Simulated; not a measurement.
TiO: the effect of screening

Crystal: TiO.

```xyz
2
Lattice="2.7083 0.0000 0.0000 0.0000 2.7083 0.0000 0.0000 0.0000 2.7083" Properties=species:S:1:pos:R:3 pbc="T T T"
Ti    0.0000    0.0000    0.0000
O     1.3542    1.3542    1.3542
```

The cell comes from a database or a generator and needn't be the stable form of this composition.

Alike in all runs:

| Property | Result |
| --- | --- |
| Program | unnamed code |
| Task | single point |
| Functional | HSE06 form with a typed share of exact exchange |
| Potentials or basis | built-in PAW |
| Cutoff | 420 eV (not typed: the program's choice for these potentials) |
| k mesh | 5 × 5 × 5 |
| Occupations | fermi-dirac, width 0.05 eV |
| Spin | no spin polarisation |
| Screening (1/Å) | 0.6 |
| Share of exact exchange | 0.25 |

Problem. One run gave: pressure -18.3 GPa. Which screening did it use?
A. 0.4
B. 0.2
C. 0.15
D. 0.6
E. 0.1

Solution. D.

```csv
screening,pressure (GPa)
0.1,-21.3
0.15,-21.1
0.2,-20.9
0.3,-20.3
0.4,-19.6
0.6,-18.3
```

Caveats: all runs use coarse meshes; the PAW data sets come from PBE, with cores solved anew for the run's functional, which leaves a small shift of forces and pressure; the thresholds are loose for stress.

Cost: 6 timed runs behind this (inputs of 2 atoms) took 12 to 16 s of wall time each (median 13 s), on one thread of Intel Xeon at 2.3 GHz. Launch command: `dft run input.yaml --threads 1 --pin off --max-ram 3584MiB --backend cpu --events-out ev --progress --plain --runs-dir out`. The hosts were shared, and the program was a development build.
